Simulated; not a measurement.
## What DFT gives for ReRu

```yaml
crystal:
  lattice:
    - [3.09494, 0.00858, 0.04731]
    - [0.00858, 3.00376, -0.03242]
    - [0.04731, -0.03242, 2.92364]
  atoms:
    - { symbol: Ru, position: [0.95328, 0.04851, 0.99522] }
    - { symbol: Re, position: [0.53816, 0.48766, 0.48794] }
```

The numbers come from plane-wave PAW DFT: r2SCAN, no spin polarisation, 500 eV, 6×6×6 (shifted by 0, 0.5, 0 steps) k points, fermi-dirac occupations (width 0.1 eV). Nothing was relaxed.

Task: Is there a gap?

Result: It is a metal, with about 2.8 states/eV a cell as the mean within 0.25 eV of the Fermi level, mostly Ru d (52 %) and Re d (44 %).

Task: How is the charge shared?

Result: Bader charges in e: Re +0.23, Ru -0.23. In the mean Re gives up most and Ru takes most.

Task: What does the stress say?

Result: The pressure is 38.0 GPa (compression positive), so with the atoms held at these fractions the cell would first expand; the forces are large, so a full relaxation may end otherwise. The principal stresses 24.5, 29.8, 59.5 GPa differ, so its shape would change too.

Task: Is it stable against the elements?

Result: 0.78 eV an atom against the elements' usual phases (free molecules for gases, crystals otherwise, with no correction for O₂ or N₂), so at this geometry it isn't bound against them. Relaxing would lower it.

Task: Which atom feels the largest force, and which way?

Result: The largest is on Ru1 (and as large on other atoms): 2.74 eV/Å, components (2.10, -1.64, -0.66). It makes 155° with the line to a nearest neighbour, Re2 at 2.29 Å, pointing away from it.

Origin: a cell with some sites substituted, so it need not be a known compound. Caveats: many states at the Fermi level without spin polarisation, so a magnetic state may lie lower; the k mesh is coarse if the cell is a metal; atoms or cell far from equilibrium.

Run time: the run behind this (2 atoms in its input) took 15 s (wall time) on 2 threads (processor not recorded). The program was a development build.
